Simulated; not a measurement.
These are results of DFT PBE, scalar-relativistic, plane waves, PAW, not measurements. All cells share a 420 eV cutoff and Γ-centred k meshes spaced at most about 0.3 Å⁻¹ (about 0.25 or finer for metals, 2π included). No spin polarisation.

All energies are static (0 K, no zero-point motion).

Question: Which of these relaxed structures of As4Se is the lowest in energy?
A.

Space group C2/m (No. 12). a = 6.868 Å, b = 3.787 Å, c = 9.075 Å, α = 90.00°, β = 110.85°, γ = 90.00°
```tsv
atom	site	symmetry	x	y	z
As	4i	m	0.1703	0.0000	0.7825
As	4i	m	0.9401	0.5000	0.6208
Se	2a	2/m	0.0000	0.0000	0.0000
```

B.

Space group R-3m:H (No. 166). a = 3.857 Å, b = 3.857 Å, c = 24.496 Å, α = 90.00°, β = 90.00°, γ = 120.00°
```tsv
atom	site	symmetry	x	y	z
As	6c	3m	0.6667	0.3333	0.9282
As	6c	3m	0.3333	0.6667	0.8701
Se	3a	-3m	0.0000	0.0000	0.0000
```

C.

Space group P-3m1 (No. 164). a = 3.754 Å, b = 3.754 Å, c = 8.923 Å, α = 90.00°, β = 90.00°, γ = 120.00°
| atom | site | symmetry | x | y | z |
| --- | --- | --- | --- | --- | --- |
| As | 2d | 3m. | 0.3333 | 0.6667 | 0.7915 |
| As | 2d | 3m. | 0.3333 | 0.6667 | 0.3673 |
| Se | 1a | -3m. | 0.0000 | 0.0000 | 0.0000 |

Answer: A. The next of these, B, lies 17 meV/atom higher. Counting As atoms around Se (those within 1.25 times the shortest such distance or 1.15 times the sum of covalent radii; a plus sign parts nearer from farther groups; the shortest distance is added where it exceeds 1.18 times the sum of covalent radii): A has Se 2+4; B has Se 6 from 2.8 Å; C has Se 6 from 2.9 Å. A holds As–As nets (shortest 2.57 Å); C holds As–As nets (shortest 2.59 Å) (bonds between like non-metal atoms; other contacts aren't counted). All come from invented guesses. Even the lowest of the cells shown lies +0.07 eV/atom against the elements.

The k mesh leaves some 4 meV/atom of noise in the energy of each metallic cell. No dispersion correction is applied, so the spacing and binding between layers, chains or molecules are poorly described (P-3m1), and this can change margins and order among such cells. Cells relaxed within their symmetry can be saddle points. Some types were kept out of the candidates beforehand, so the set may lack a known form.
